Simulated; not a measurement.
**ZnSe: a single-point run**

Aim: a sound single-point run of ZnSe. The structure is shown as the input types it. The cell is built on a prototype (CsCl type) and needn't be the phase found in nature.

Method: density functional or hybrid calculation with the settings of its input, plane waves.

3 further runs of the same task are left out: 1 for a known fault of the program, 2 that didn't finish.

### 1 The starting structure

Symmetry: Pm-3m, No. 221, cubic system. Conventional cell: a = 3.325 Å, b = 3.325 Å, c = 3.325 Å, α = 90.00°, β = 90.00°, γ = 90.00°. Zn (site symmetry m-3m) has 8 Se at 2.88 Å as nearest neighbours. Se (site symmetry m-3m) is surrounded by 8 Zn at 2.88 Å.

As a file:

```xyz
2
Lattice="3.3252 0.0000 0.0000 0.0000 3.3252 0.0000 0.0000 0.0000 3.3252" Properties=species:S:1:pos:R:3 pbc="T T T"
Zn    0.0000    0.0000    0.0000
Se    1.6626    1.6626    1.6626
```

### 2 The run

The input, input.yaml:

```yaml
crystal:
  lattice:
    - [3.3251530431, 0.0, 0.0]
    - [0.0, 3.3251530431, 0.0]
    - [0.0, 0.0, 3.3251530431]
  atoms:
    - { symbol: Zn, position: [0.0, 0.0, 0.0] }
    - { symbol: Se, position: [0.5, 0.5, 0.5] }
kpoints:
  mp_grid: { grid: [6, 6, 6] }
hamiltonian:
  xc: pbe
scf:
  occupations: { method: cold, width: 4 }
  n_extra_bands: 4
output:
  forces: true
  stress: true
  eigenvalues: true
```

The run is started by

```
> dft run input.yaml --threads 4 --pin off --max-ram 3686MiB --backend cpu --events-out ev --progress --plain --runs-dir out
```

What happens when this is run?

The run converged and reported no error. Convergence says nothing about whether the input makes sense.

The suspect setting: scf.occupations.width is 4. Occupations are smeared over electronvolts, wider than many features of the bands.

The test: set scf.occupations.width to 0.5.

Cost: of two timed runs behind this (inputs of 2 atoms), the shorter took 0.4 s of wall time and the longer 0.52 s, on 4 threads of Arm Neoverse V1. The hosts were shared, so the times are rough. The program was a development build.
